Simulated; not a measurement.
input.yaml

```yaml
crystal:
  lattice:
    - [4.3129371495, 0.0, 0.0]
    - [-2.1564685747, 3.7351131364, 0.0]
    - [0.0, 0.0, 7.0458807414]
  atoms:
    - { symbol: Sr, position: [0.3333333333, 0.6666666667, 0.25] }
    - { symbol: Sr, position: [0.6666666667, 0.3333333333, 0.75] }
hamiltonian:
  xc: blyp
  pseudopotentials:
    kind: paw
    paw:
      Sr: "pseudopotentials/Sr.paw"
basis:
  ecutwfc: 420
  fft_grid_basis: typed
kpoints:
  mp_grid: { grid: [14, 14, 8], shift: [0, 0, 0] }
magnetization:
  spin_polarized: false
scf:
  occupations: { method: fermi_dirac, width: 0.1 }
```

Terminal output

```
Engine: dft, aarch64-unknown-linux-gnu
Pseudopotentials: kind: paw
Pseudopotential: Sr, paw, valence charge 10, recommended cutoff 420 eV (normal) 
Functional definition: BLYP
  parameter beta = 0.0042
  parameter a = 0.04918
  parameter b = 0.132
  parameter c = 0.2533
  parameter d = 0.349
  exchange = b88_x(beta = beta)
  correlation = lyp_c(a = a, b = b, c = c, d = d)
Crystal: 2 atoms, lattice volume = 113.504 Å³
Basis set: ecut = 420 eV, 2213 PW (Γ), exchange–correlation on 60×60×96 points (8 copies of the dense FFT grid, shifted against one another)
Bands: 14, of which v1, the nominal top of the filled ones, is band 10 counted from 1 (9 counted from 0)
Symmetry: 24 space group operations
Space group: P63/mmc (ITA 194), of the structure as read, at distance tolerance 4.8e-5 Å
k-points: 120 of 1568
Non-local potential: Sr, projectors of the file, l = 0: 3, l = 1: 2, l = 2: 2
PAW form: soft (Blöchl's): semilocal exchange-correlation on the pseudo side does not see the compensation charge
PAW frozen core: Sr, regenerated for the run's functional, and the local potential with it (the file was generated under x = pbe(κ = 0.804, μ = 0.2195149727645171), c = pbe(β = 0.06672455060314922))
PAW one-centre angular grid: Sr, 110 points (default); XC on 64 Gauss nodes
Initial density: superposition of atomic densities (neutral atoms: chi_scale 0, normalization atom), corrected by the library's trained network
Initial wavefunctions: pseudopotential atomic-orbital guess
Functional: x = b88, c = lyp
SCF iter   1: F=—  HF=-7113.243681 eV  |F-HF|=—  |Δ(HF+E_count)|=         —  Δρ=2.57e-3  dr2=5.16e-3  ethr=1.77e-3  ⟨swp⟩=8.8  Hψ=28179  notcnv=0
automatic band count: the SCF goes on with 18 bands, as 14 were too few: the levels above may hold too much charge
SCF iter   2: F=—  HF=-7113.245554 eV  |F-HF|=—  |Δ(HF+E_count)|=   1.87e-3  Δρ=1.46e-3  dr2=2.70e-3  ethr=2.58e-5  ⟨swp⟩=2.3  Hψ=4027  notcnv=0
SCF iter   3: F=—  HF=-7113.247141 eV  |F-HF|=—  |Δ(HF+E_count)|=   1.59e-3  Δρ=3.49e-4  dr2=2.91e-4  ethr=1.35e-5  ⟨swp⟩=3.0  Hψ=3330  notcnv=0
SCF iter   4: F=—  HF=-7113.247326 eV  |F-HF|=—  |Δ(HF+E_count)|=   1.85e-4  Δρ=1.26e-4  dr2=3.44e-5  ethr=1.46e-6  ⟨swp⟩=2.3  Hψ=2851  notcnv=0
SCF iter   5: F=—  HF=-7113.247346 eV  |F-HF|=—  |Δ(HF+E_count)|=   2.05e-5  Δρ=3.40e-5  dr2=3.21e-6  ethr=1.72e-7  ⟨swp⟩=2.1  Hψ=2536  notcnv=0
SCF iter   6: F=—  HF=-7113.247348 eV  |F-HF|=—  |Δ(HF+E_count)|=   1.64e-6  Δρ=1.52e-5  dr2=4.80e-7  ethr=1.61e-8  ⟨swp⟩=2.1  Hψ=2516  notcnv=0
SCF iter   7: F=-7113.247348 eV  HF=-7113.247348 eV  |F-HF|=3.21e-8  |Δ(HF+E_count)|=   2.35e-7  Δρ=4.36e-6  dr2=1.69e-8  ethr=5.00e-10  ⟨swp⟩=2.7  Hψ=4011  notcnv=0
SCF 1 converged in 7 iterations: F = -7113.247348 eV  dr2 = 1.69e-8
SCF converged after 7 iterations
Free energy (F): -7113.247348 eV
Harris-Foulkes:  -7113.247348 eV  (|F-HF|=3.21e-8)
Internal energy: -7113.154553 eV  (E = F + TS)
E sigma→0 (E₀):  -7113.200951 eV
Entropy (-TS):   -0.092795 eV (-46.397 meV/atom)
Fermi energy:    5.307920 eV
--- Per-component energies (eV) ---
  E_band       = -270.830238
  E_kinetic    = 482.485841
  E_local      = -1562.893075  (includes V_loc(G=0)·N_el)
  E_nonlocal   = 408.218265
  E_hartree    = 397.860800
  E_xc         = -338.145460
  E_vxc        = -311.597804  (∫ρ·V_xc dr)
  E_paw        = -5418.615650  (= ΣΔE_a)
  E_vpaw       = -82.766713  (= ΣTr[D̂ρ^β])
  E_aug_tail   = -0.000003  (compensation charges beyond the density's cutoff)
  E_ewald      = -1082.214996
  E_core_change = 0.149726  (= ΣΔE_core)
  E_smearing   = -0.092795  (= −TS)
  E_closure    = 0.000000  (closes the sum)
  Σ components = -7113.247348   (vs F -7113.247348, Δ=0.00e0)
```

Time and hardware: the run behind this (2 atoms in its input) took 4.7 s on 2 threads of Arm Neoverse V2. The host was shared with other jobs. The program was a development build.
